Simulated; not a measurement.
input.yaml

```yaml
crystal:
  lattice:
    - [2.491755966, 0.0, 0.0]
    - [-1.245877983, 2.1579239666, 0.0]
    - [0.0, 0.0, 4.0690374925]
  atoms:
    - { symbol: Ni, position: [0.3333333333, 0.6666666667, 0.25] }
    - { symbol: Ni, position: [0.6666666667, 0.3333333333, 0.75] }
hamiltonian:
  xc: blyp
  pseudopotentials:
    kind: paw
    paw:
      Ni: "pseudopotentials/Ni.paw"
basis:
  ecutwfc: 420
  fft_grid_basis: typed
kpoints:
  mp_grid: { grid: [14, 14, 8], shift: [0, 0, 0] }
magnetization:
  spin_polarized: false
scf:
  occupations: { method: fermi_dirac, width: 0.1 }
relax:
  max_steps: 60
  f_tol: 0.01
  cell: {}
```

Terminal output

```
Engine: dft, x86_64-unknown-linux-gnu
Pseudopotentials: kind: paw
Pseudopotential: Ni, paw, valence charge 18, recommended cutoff 420 eV (normal) 
Functional definition: BLYP
  parameter beta = 0.0042
  parameter a = 0.04918
  parameter b = 0.132
  parameter c = 0.2533
  parameter d = 0.349
  exchange = b88_x(beta = beta)
  correlation = lyp_c(a = a, b = b, c = c, d = d)
Crystal: 2 atoms, lattice volume = 21.879 Å³
Basis set: ecut = 420 eV, 403 PW (Γ), exchange–correlation on 36×36×60 points (8 copies of the dense FFT grid, shifted against one another)
Bands: 22, of which v1, the nominal top of the filled ones, is band 18 counted from 1 (17 counted from 0)
Symmetry: 24 space group operations
Space group: P63/mmc (ITA 194), of the structure as read, at distance tolerance 2.8e-5 Å
k-points: 120 of 1568
Non-local potential: Ni, projectors of the file, l = 0: 3, l = 1: 2, l = 2: 3, l = 3: 1
PAW form: soft (Blöchl's): semilocal exchange-correlation on the pseudo side does not see the compensation charge
PAW frozen core: Ni, regenerated for the run's functional, and the local potential with it (the file was generated under x = pbe(κ = 0.804, μ = 0.2195149727645171), c = pbe(β = 0.06672455060314922))
PAW one-centre angular grid: Ni, 590 points (default); XC on 64 Gauss nodes
Initial density: superposition of atomic densities (neutral atoms: chi_scale 0, normalization atom), corrected by the library's trained network
Initial wavefunctions: pseudopotential atomic-orbital guess
Functional: x = b88, c = lyp
SCF iter   1: F=—  HF=-11696.500353 eV  |F-HF|=—  |Δ(HF+E_count)|=         —  Δρ=3.06e-2  dr2=1.34e-1  ethr=1.77e-3  ⟨swp⟩=4.6  Hψ=9664  notcnv=0
SCF iter   2: F=—  HF=-11696.485435 eV  |F-HF|=—  |Δ(HF+E_count)|=   1.49e-2  Δρ=1.59e-2  dr2=4.05e-2  ethr=3.73e-4  ⟨swp⟩=2.0  Hψ=3967  notcnv=0
SCF iter   3: F=—  HF=-11696.478942 eV  |F-HF|=—  |Δ(HF+E_count)|=   6.49e-3  Δρ=3.04e-3  dr2=1.06e-3  ethr=1.13e-4  ⟨swp⟩=1.1  Hψ=2670  notcnv=0
SCF iter   4: F=—  HF=-11696.478748 eV  |F-HF|=—  |Δ(HF+E_count)|=   1.94e-4  Δρ=5.95e-4  dr2=1.57e-5  ethr=2.95e-6  ⟨swp⟩=2.3  Hψ=4099  notcnv=0
SCF iter   5: F=—  HF=-11696.478757 eV  |F-HF|=—  |Δ(HF+E_count)|=   9.40e-6  Δρ=3.60e-4  dr2=6.30e-6  ethr=4.37e-8  ⟨swp⟩=2.0  Hψ=4472  notcnv=0
...
iter 2 did not close the SCF: its close was put off for the readings that it lacked (scf_convergence_deferred on its scf_iter line)
SCF iter   2: F=-11696.506160 eV  HF=-11696.506160 eV  |F-HF|=1.82e-12  |Δ(HF+E_count)|=   3.94e-6  Δρ=4.27e-7  dr2=1.43e-11  ethr=1.00e-12  ⟨swp⟩=2.7  Hψ=5454  notcnv=0
iter 3 did not close the SCF: its close was put off for the readings that it lacked (scf_convergence_deferred on its scf_iter line)
SCF iter   3: F=-11696.506160 eV  HF=-11696.506160 eV  |F-HF|=3.64e-12  |Δ(HF+E_count)|=  3.64e-12  Δρ=2.04e-7  dr2=2.53e-12  ethr=1.00e-12  ⟨swp⟩=1.0  Hψ=2640  notcnv=0
iter 4 did not close the SCF: its close was put off for the readings that it lacked (scf_convergence_deferred on its scf_iter line)
SCF iter   4: F=-11696.506160 eV  HF=-11696.506160 eV  |F-HF|=0.00e0  |Δ(HF+E_count)|=    0.00e0  Δρ=1.35e-7  dr2=1.48e-12  ethr=1.00e-12  ⟨swp⟩=1.0  Hψ=2640  notcnv=0
iter 5 did not close the SCF: its close was put off for the readings that it lacked (scf_convergence_deferred on its scf_iter line)
SCF iter   5: F=-11696.506160 eV  HF=-11696.506160 eV  |F-HF|=1.82e-12  |Δ(HF+E_count)|=    0.00e0  Δρ=6.31e-8  dr2=3.06e-13  ethr=1.00e-12  ⟨swp⟩=1.0  Hψ=2640  notcnv=0
SCF iter   6: F=-11696.506160 eV  HF=-11696.506160 eV  |F-HF|=1.82e-12  |Δ(HF+E_count)|=  1.82e-12  Δρ=2.87e-8  dr2=6.55e-14  ethr=1.00e-12  ⟨swp⟩=3.0  Hψ=9607  notcnv=0
SCF 8 converged in 6 iterations: F = -11696.506160 eV  dr2 = 6.55e-14
relax step   8: F+E_penalty+E_count = -11696.50615970 eV  Δ(F+E_penalty+E_count) = -8.099e-7 eV  max|allowed force component| = 3.701e-17 eV/Å  Δτ_max = 0.0000 Å  P = +0.001 GPa  Ω = 22.908 Å³  stress off target by 1.85e-3 GPa  SCF on the basis re-selected at this cell (its energy is not comparable with the rows above)  (6 SCF iters)
basis re-selected at this cell: Δ(F+E_penalty+E_count) = -8.099e-7 eV, ΔP = +0.000 GPa vs the last step (what re-selecting the basis moved, of the pressure what is left beyond the Pulay correction that the steps carried, after the strain that the cell walked since its last selection, with what the two solves' SCF thresholds leave and, on support functions, any second-order correction that the steps lacked; it is no measure of the basis error at this ecutwfc). This SCF's stress stands 1.85e-3 GPa from its target on what of the cell is left free (relax.cell.stress_tol is 5.00e-2 GPa) and its largest allowed force component is 3.70e-17 eV/Å (relax.f_tol is 1.00e-2 eV/Å): within both
SCF converged after 6 iterations
Free energy (F): -11696.506160 eV
Harris-Foulkes:  -11696.506160 eV  (|F-HF|=1.82e-12)
Internal energy: -11696.312575 eV  (E = F + TS)
E sigma→0 (E₀):  -11696.409367 eV
Entropy (-TS):   -0.193585 eV (-96.792 meV/atom)
Fermi energy:    17.304996 eV
--- Per-component energies (eV) ---
  E_band       = -585.581455
  E_kinetic    = 565.589234
  E_local      = -7049.731837  (includes V_loc(G=0)·N_el)
  E_nonlocal   = 1265.260549
  E_hartree    = 2950.006559
  E_xc         = -165.634967
  E_vxc        = -213.122182  (∫ρ·V_xc dr)
  E_paw        = -3284.196019  (= ΣΔE_a)
  E_vpaw       = -1053.591189  (= ΣTr[D̂ρ^β])
  E_aug_tail   = 0.000876  (compensation charges beyond the density's cutoff)
  E_ewald      = -5977.614645
  E_core_change = 0.007674  (= ΣΔE_core)
  E_smearing   = -0.193585  (= −TS)
  E_closure    = -0.000000  (closes the sum)
  Σ components = -11696.506160   (vs F -11696.506160, Δ=0.00e0)
--- Forces (eV/Å), atoms counted from 1 ---
  atom   1  Ni    -0.00000000     0.00000000     0.00000000
  atom   2  Ni     0.00000000    -0.00000000     0.00000000
  max |Σ_I F_I| component: 6.94e-18 eV/Å
--- Stress (GPa, compression-positive) ---
        0.000435      -0.000000       0.000000
       -0.000000       0.000435       0.000000
        0.000000       0.000000       0.001849
  P = ⅓ Tr σ = 0.0009 GPa (0.009 kbar)
--- Relaxed structure (6 steps of the walk, 6 accepted, 2 SCFs on fresh bases) ---
  F+E_penalty+E_count = -11696.50615970 eV   max|allowed force component| = 3.701e-17 eV/Å   (the final SCF, on the basis selected at the relaxed cell)
  cell:  # Å, volume = 22.9084 Å³
    - [2.5227213103441875, 3.574596091062985e-36, 0.0]
    - [-1.2613606551720937, 2.1847407414264333, 0.0]
    - [0.0, 0.0, 4.156476450609359]
  atoms:
    - { symbol: Ni, position: [0.3333333333333333, 0.6666666666666666, 0.25] }
    - { symbol: Ni, position: [0.6666666666666666, 0.3333333333333333, 0.75] }
```

Cost: the BLYP relaxation behind this (2 atoms in its input) took 14 s on 2 threads (processor not recorded). The program was a development build.
